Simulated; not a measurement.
Below is a relaxed structure of CaFeC6N6. The cell was found from a structure generator's guess, not taken from experiment.

The calculation used an electronic-structure code, DFT PBE, scalar-relativistic, plane waves, PAW. Cutoff 420 eV, Γ-centred mesh, Gaussian smearing, collinear spin.

```
CELL_PARAMETERS angstrom
0.00000 5.54138 5.54138
5.54138 0.00000 5.54138
5.54138 5.54138 0.00000
ATOMIC_POSITIONS crystal
Ca 0.50000 0.50000 0.50000
Fe 0.00000 0.00000 0.00000
C 0.82698 0.17302 0.17302
C 0.17302 0.82698 0.17302
C 0.17302 0.17302 0.82698
C 0.17302 0.82698 0.82698
C 0.82698 0.17302 0.82698
C 0.82698 0.82698 0.17302
N 0.72164 0.27836 0.27836
N 0.27836 0.72164 0.27836
N 0.27836 0.27836 0.72164
N 0.27836 0.72164 0.72164
N 0.72164 0.27836 0.72164
N 0.72164 0.72164 0.27836
```

Energies over the elements count from the elements' standard structures at the same level (N₂ as a molecule), with no fitted energy shifts.

(1) What space group does it have?

(2) How far does it lie from the elements in energy?

(3) Is it a metal?

(4) Which magnetic moments does it keep?

(5) From what recipe could a structure generator have reached it?

Results:

(1) Fm-3m (No. 225). Conventional cell: a = 11.083 Å. Ca has 6 N at 2.46 Å; around Fe lie 6 C at 1.92 Å; around C lie 1 N at 1.17 Å and 1 Fe at 1.92 Å; around N lie 1 C at 1.17 Å and 1 Ca at 2.46 Å.

(2) +0.17 eV/atom. The separate elements lie lower, so it is unstable against them.

(3) Yes, bands cross the Fermi level on the 6×6×6 mesh.

(4) 0.14 μB per atom net, the space between the atoms included; by site: Fe 1.5 μB.

(5) One such recipe: cyanide-bridged rock-salt net of two metals, 0 guest cations a cell (Fm-3m, No. 225). Other recipes can lead to the same cell.

The last run used collinear spin, a 6×6×6 mesh for its 14-atom cell and Gaussian smearing of 0.10 eV. The reference form of C is held partly by dispersion forces, which this level lacks. Another magnetic order may lie lower. Symmetry constrained the relaxation, so the result can be a saddle point.

Wall times with 14 atoms in the input, where recorded: PBE single point, 21 s; PBE cell relaxation (2 runs), 2 to 2.8 min each. They ran on one thread of Intel Xeon Platinum 8488C (Sapphire Rapids). Launch command: `dft run input.yaml --threads 1 --pin off --max-ram 2560MiB --backend cpu --events-out ev --progress --plain --runs-dir out`. The times give a sense of scale, and aren't a controlled comparison. The hosts were shared with other jobs. The program was a development build.
